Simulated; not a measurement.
These are results of DFT PBE, scalar-relativistic, plane waves, PAW, not measurements. Settings: cutoff 420 eV, Γ-centred meshes spaced at most about 0.3 Å⁻¹, and about 0.25 Å⁻¹ or finer for metals (2π included), Gaussian smearing. Collinear spin in cells that started with moments and kept them past the coarse steps, no spin elsewhere.

Temperature and zero-point effects are left out. All come from trial cells, and lower structures may exist.

Question: Which of these relaxed structures of ZrRuN2 is the lowest in energy?
A.

```xyz
4
Lattice="2.7851 0.0000 0.0000 0.0000 2.7851 0.0000 0.0000 0.0000 5.4333" Properties=species:S:1:pos:R:3 pbc="T T T"
Zr    0.0000    0.0000    2.7167
Ru    0.0000    0.0000    0.0000
N     1.3926    1.3926    4.1268
N     1.3926    1.3926    1.3065
```

B.

```xyz
4
Lattice="3.0566 0.0000 0.0000 -1.5283 2.6471 0.0000 0.0000 0.0000 5.5151" Properties=species:S:1:pos:R:3 pbc="T T T"
Zr    0.0000    0.0000    2.7575
Ru    0.0000    0.0000    0.0000
N     0.0000    1.7647    1.2920
N     1.5283    0.8824    4.2231
```

C.

```xyz
4
Lattice="3.9157 0.0000 0.0000 0.0000 3.9157 0.0000 0.0000 0.0000 2.9254" Properties=species:S:1:pos:R:3 pbc="T T T"
Zr    1.9578    1.9578    1.4627
Ru    0.0000    0.0000    0.0000
N     1.9578    0.0000    0.0000
N     0.0000    1.9578    0.0000
```

Answer: C. It has space group P4/mmm (No. 123); the next, B, with space group P-3m1 (No. 164), lies 196 meV/atom higher. Counting N atoms around Ru and Zr (those within 1.25 times the shortest such distance or 1.15 times the sum of covalent radii), the lowest has Zr 8, Ru 4 and the next has Zr 6, Ru 6.

Cells relaxed within their symmetry can be saddle points. Some candidate types were left out of the draw beforehand, so a known form may be missing.

Timing: 3 of the runs behind this (PBE cell relaxation; inputs of 4 atoms) took 48 s to 2.8 min of wall time each, on one thread of Intel Xeon 6975P-C (Granite Rapids). Launch command: `dft run input.yaml --threads 1 --pin off --max-ram 2560MiB --backend cpu --events-out ev --progress --plain --runs-dir out`. The hosts were shared, and the program was a development build.
